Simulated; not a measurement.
**Two states of RuF3**

```
Ru F
1.0
     4.00585    0.00000    0.00000
     0.00000    4.00585    0.00000
     0.00000    0.00000    8.01170
Ru F
2 6
Direct
  0.00000 0.00000 0.00000
  0.00000 0.00000 0.50000
  0.50000 0.00000 0.00000
  0.50000 0.00000 0.50000
  0.00000 0.50000 0.00000
  0.00000 0.50000 0.50000
  0.00000 0.00000 0.25000
  0.00000 0.00000 0.75000
```

Method: PBE, with U_eff = 1.21 eV on Ru d (all-electron-ortho-atomic projectors); PAW, plane waves to 420 eV, 6×6×3 Γ-centred mesh, fermi-dirac occupations (width 0.1 eV), atoms fixed.

State A: Ru1 up, Ru2 down (collinear spin). State B: Ru1 up, Ru2 up (collinear spin).

Compare the two self-consistent states.

State B is lower by 5.3 meV an atom at zero smearing; in free energy at this smearing B lies -4.2 meV an atom from A. So small a gap isn't resolved on this mesh where a state is a metal.

```
state  free energy (meV/atom)  largest moment in a small sphere (μB)  net moment (μB/cell)  gap on mesh (eV)  pressure (GPa)  largest force (eV/Å)
    A                     4.2                                   0.52                  0.00             metal            -0.9                  0.00
    B                     0.0                                   0.67                  2.19             metal            -0.6                  0.00
```

Origin: a known structure type with other elements, at an estimated volume, so it need not be a known compound.

Of two timed runs behind this (inputs of 8 atoms), the shorter took 1.7 min of wall time and the longer 2 min, on one thread (processor not recorded). The program was a development build.
